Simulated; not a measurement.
Input

```yaml
crystal:
  lattice:
    - [0.0, 3.3296784733, 3.3296784733]
    - [3.3296784733, 0.0, 3.3296784733]
    - [3.3296784733, 3.3296784733, 0.0]
  atoms:
    - { symbol: "Y", position: [0.125, 0.125, 0.125] }
    - { symbol: "Y", position: [0.875, 0.875, 0.875] }
hamiltonian:
  xc: lda
  pseudopotentials:
    kind: paw_fr
    paw:
      "Y": "pseudopotentials/Y.paw"
basis:
  ecutwfc: 420
  fft_grid_basis: typed
kpoints:
  mp_grid: { grid: [8, 8, 8], shift: [0, 0, 0] }
magnetization:
  noncollinear: true
  spin_orbit: true
scf:
  occupations: { method: fermi_dirac, width: 0.1 }
output:
  write_density: true
  write_potential: true
  elf: true
  volumetric_format: npy
```

and its output:

```
Warning: the record states the generating functional pbe (its physics header spells it `PBE`), which answers neither for hamiltonian.xc's functional nor for the lda family's — results may be inconsistent (PPs are generated against a specific XC)
Engine: dft, x86_64-unknown-linux-gnu
Pseudopotentials: kind: paw_fr
Pseudopotential: Y, paw_fr, valence charge 11, recommended cutoff 420 eV (normal) 
Functional definition: SPW92
  exchange = slater_x
  correlation = pw_c
non-collinear run that drives no moment, with spin-orbit: no starting moment large enough to seed its density (crystal.atoms[].spin), no starting occupations that ask for one, no magnetisation constraint and no magnetic field, so the semilocal B_xc is pinned to zero
Crystal: 2 atoms, lattice volume = 73.831 Å³
Basis set: ecut = 420 eV, 1459 PW (Γ)
Bands: 30, of which v1, the nominal top of the filled ones, is band 22 counted from 1 (21 counted from 0)
Symmetry: 48 space group operations + 48 with time reversal
Magnetic group: BNS 227.129 (UNI 1631), of the structure as read, at distance tolerance 4.2e-5 Å
k-points: 29 of 512
Projection manifold: j_resolved (fully-relativistic pseudo-atomic orbitals)
Non-local potential: Y, projectors of the file, l = 0: 3, l = 1: 4, l = 2: 4, l = 3: 2
PAW form: soft (Blöchl's): semilocal exchange-correlation on the pseudo side does not see the compensation charge
PAW frozen core: Y, regenerated for the run's functional, and the local potential with it (the file was generated under x = pbe(κ = 0.804, μ = 0.2195149727645171), c = pbe(β = 0.06672455060314922))
PAW one-centre angular grid: Y, 590 points (default); XC on 64 Gauss nodes
Initial density: superposition of atomic densities (chi_scale 0.1, normalization cell)
Initial wavefunctions: pseudopotential atomic-orbital guess
Functional: x = slater, c = lda
SCF iter   1: F=—  HF=-7488.695270 eV  |F-HF|=—  |Δ(HF+E_count)|=         —  Δρ=1.13e-2  dr2=7.15e-2  dr2_m=0.00e0 (ungated)  ethr=3.10e-3  |M|=0.00e0 ∫|m|=0.00e0 μB  |m|>n=0.0e0 m-floor=0.0e0 τ_xc=0.0e0  β_m=0.30  ⟨swp⟩=5.1  Hψ=2032  notcnv=0
spin=Noncollinear: Kerker preconditioning applied to the charge; magnetization (m_x, m_y, m_z) channels mix plain (no charge-response kernel on spin).
SCF iter   2: F=—  HF=-7488.686680 eV  |F-HF|=—  |Δ(HF+E_count)|=   8.59e-3  Δρ=8.32e-3  dr2=4.30e-2  dr2_m=0.00e0 (ungated)  ethr=3.25e-4  |M|=0.00e0 ∫|m|=0.00e0 μB  |m|>n=0.0e0 m-floor=0.0e0 τ_xc=0.0e0  β_m=0.65  ⟨swp⟩=1.0  Hψ=551  notcnv=0
SCF iter   3: F=—  HF=-7488.672868 eV  |F-HF|=—  |Δ(HF+E_count)|=   1.38e-2  Δρ=1.15e-3  dr2=1.48e-3  dr2_m=0.00e0 (ungated)  ethr=1.96e-4  |M|=0.00e0 ∫|m|=0.00e0 μB  |m|>n=0.0e0 m-floor=0.0e0 τ_xc=0.0e0  β_m=0.82  ⟨swp⟩=2.7  Hψ=775  notcnv=0
SCF iter   4: F=—  HF=-7488.672552 eV  |F-HF|=—  |Δ(HF+E_count)|=   3.15e-4  Δρ=2.76e-4  dr2=7.55e-5  dr2_m=0.00e0 (ungated)  ethr=6.72e-6  |M|=0.00e0 ∫|m|=0.00e0 μB  |m|>n=0.0e0 m-floor=0.0e0 τ_xc=0.0e0  β_m=0.86  ⟨swp⟩=2.3  Hψ=613  notcnv=0
SCF iter   5: F=—  HF=-7488.672628 eV  |F-HF|=—  |Δ(HF+E_count)|=   7.54e-5  Δρ=1.01e-4  dr2=9.27e-6  dr2_m=0.00e0 (ungated)  ethr=3.43e-7  |M|=0.00e0 ∫|m|=0.00e0 μB  |m|>n=0.0e0 m-floor=0.0e0 τ_xc=0.0e0  β_m=0.93  ⟨swp⟩=2.0  Hψ=733  notcnv=0
SCF iter   6: F=—  HF=-7488.672631 eV  |F-HF|=—  |Δ(HF+E_count)|=   3.27e-6  Δρ=1.68e-5  dr2=1.96e-7  dr2_m=0.00e0 (ungated)  ethr=4.21e-8  |M|=0.00e0 ∫|m|=0.00e0 μB  |m|>n=0.0e0 m-floor=0.0e0 τ_xc=0.0e0  β_m=0.96  ⟨swp⟩=1.0  Hψ=435  notcnv=0
SCF iter   7: F=-7488.672631 eV  HF=-7488.672631 eV  |F-HF|=1.42e-9  |Δ(HF+E_count)|=   1.70e-7  Δρ=2.35e-6  dr2=2.71e-9  dr2_m=0.00e0 (ungated)  ethr=4.55e-10  |M|=0.00e0 ∫|m|=0.00e0 μB  |m|>n=0.0e0 m-floor=0.0e0 τ_xc=0.0e0  ⟨swp⟩=3.1  Hψ=1141  notcnv=0
SCF 1 converged in 7 iterations: F = -7488.672631 eV  dr2 = 2.71e-9
SCF converged after 7 iterations
Magnetization: |M| = 0.0000 μB,  M = (+0.0000, +0.0000, +0.0000) μB
Absolute magnetization: 0.0000 μB (∫|m|)
  site 0: m = (+0.0000, +0.0000, +0.0000) μB, |m| = 0.0000 μB  (R = 1.19 Å)
  site 1: m = (+0.0000, +0.0000, +0.0000) μB, |m| = 0.0000 μB  (R = 1.19 Å)
Free energy (F): -7488.672631 eV
Harris-Foulkes:  -7488.672631 eV  (|F-HF|=1.42e-9)
Internal energy: -7488.550405 eV  (E = F + TS)
E sigma→0 (E₀):  -7488.611518 eV
Entropy (-TS):   -0.122226 eV (-61.113 meV/atom)
Fermi energy:    7.419069 eV
--- Per-component energies (eV) ---
  E_band       = -287.947928
  E_kinetic    = 615.462878
  E_local      = -1521.621662  (includes V_loc(G=0)·N_el)
  E_nonlocal   = 110.881875
  E_hartree    = 508.753215
  E_xc         = -342.543255
  E_vxc        = -396.026811  (∫ρ·V_xc dr)
  E_paw        = -5450.740585  (= ΣΔE_a)
  E_vpaw       = -114.149744  (= ΣTr[D̂ρ^β])
  E_aug_tail   = 0.000003  (compensation charges beyond the density's cutoff)
  E_ewald      = -1409.404228
  E_core_change = 0.661354  (= ΣΔE_core)
  E_smearing   = -0.122226  (= −TS)
  E_closure    = -0.000000  (closes the sum)
  Σ components = -7488.672631   (vs F -7488.672631, Δ=0.00e0)
--- Band table (eV; the first three rows and the last of 29) ---
  k-point 0: bands = ["-35.5455", "-35.5455", "-35.0409", "-35.0409", "-16.8417", "-16.8417", "-15.9951", "-15.9951", "-15.4474", "-15.4474", "-15.4474", "-15.4474", "-14.4962", "-14.4962", "-14.4962", "-14.4962", "3.6952", "3.6952", "7.2340", "7.2340", "7.2340", "7.2340", "7.9872", "7.9872", "8.0398", "8.0398", "8.0398", "8.0398", "9.7372", "9.7372"]
  k-point 1: bands = ["-35.5317", "-35.5317", "-35.0557", "-35.0557", "-16.8316", "-16.8316", "-16.0695", "-16.0695", "-15.4663", "-15.4663", "-15.3628", "-15.3628", "-14.5163", "-14.5163", "-14.4754", "-14.4754", "3.9081", "3.9081", "7.1240", "7.1240", "7.1251", "7.1251", "7.9931", "7.9931", "8.2244", "8.2244", "8.2554", "8.2554", "9.3536", "9.3536"]
  k-point 2: bands = ["-35.4941", "-35.4941", "-35.0954", "-35.0954", "-16.8032", "-16.8032", "-16.2105", "-16.2105", "-15.5087", "-15.5087", "-15.1913", "-15.1913", "-14.5742", "-14.5742", "-14.4282", "-14.4282", "4.4974", "4.4974", "7.0468", "7.0468", "7.0513", "7.0513", "7.9644", "7.9644", "8.3780", "8.3780", "8.4194", "8.4194", "8.4446", "8.4446"]
  k-point 28: bands = ["-35.2974", "-35.2974", "-35.2973", "-35.2973", "-16.6789", "-16.6789", "-16.5276", "-16.5276", "-15.4830", "-15.4830", "-14.9759", "-14.9759", "-14.6973", "-14.6973", "-14.3378", "-14.3378", "6.1807", "6.1807", "6.2064", "6.2064", "7.6535", "7.6535", "7.6813", "7.6813", "8.5452", "8.5452", "8.5874", "8.5874", "9.0030", "9.0030"]
```

Run time: the run behind this (2 atoms in its input) took 4.5 s of wall time on 2 threads of Intel Xeon Platinum 8488C (Sapphire Rapids). The host was shared with other jobs. The program was a development build.
